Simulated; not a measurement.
The elements of this relaxed trial crystal are hidden behind letters.

```
lattice vectors (Å)
  -2.3931    2.3931    4.1701
   2.3931   -2.3931    4.1701
   2.3931    2.3931   -4.1701
fractional positions
X 0.0000 0.0000 0.0000
Z 0.5000 0.5000 0.0000
Q 0.5000 0.0000 0.5000
Q 0.0000 0.5000 0.5000
```

All numbers below come from an electronic-structure code, DFT PBE, scalar-relativistic, plane waves, PAW. Settings of the last relaxation (4-atom cell): 420 eV, 14×14×14 k points, Gaussian smearing of 0.10 eV, collinear spin.

* Space group: I4/mmm (No. 139)
* Conventional cell: a = 4.786 Å, c = 8.340 Å
* Volume per atom: 23.88 Å³
* Density: 5.70 g/cm³
* Energy over the elements: −2.45 eV/atom
* Gap on the 14×14×14 mesh of the 4-atom cell: 0 eV (a metal)
* Net moment per atom: 1.82 μB

Energies are uncorrected and count from the elements' standard states at the same level.

Q: X is a lanthanide, Z is a lanthanide and Q is a p-block element of period 2. Which elements are they?

A: X = La, Z = Gd, Q = O, so the formula is LaGdO2. Density times volume gives a mean mass of 5.70 × 23.88/1.6605 = 82.0 u per atom, and this set has 82.0 u. La has 4 O at 2.39 Å, 4 Gd at 3.38 Å and 2 Gd at 4.17 Å; Gd has 4 O at 2.39 Å, 4 La at 3.38 Å and 2 La at 4.17 Å; around O lie 2 Gd at 2.39 Å and 2 La at 2.39 Å. Swapping La and Gd gives the same structure, so either order is right.

In such compounds of Gd a zero gap at this level may well be an artefact, since no Hubbard U is applied. The magnetic state reached may not be the lowest. A structure relaxed within its symmetry needn't be a true minimum. Another cell of LaGdO2 relaxed alike, in P4/mmm, lies 0.32 eV/atom lower, so this cell isn't the stable form at this level.

Wall time of the runs with 4 atoms in the input, where recorded: PBE single point, 4.5 s; PBE cell relaxation (4 runs), 20 s to 3.4 min each. They ran on one thread of Intel Xeon 6975P-C (Granite Rapids). Launch command: `dft run input.yaml --threads 1 --pin off --max-ram 2560MiB --backend cpu --events-out ev --progress --plain --runs-dir out`. Each time covers all that its run computed. The hosts were shared, and the program was a development build.
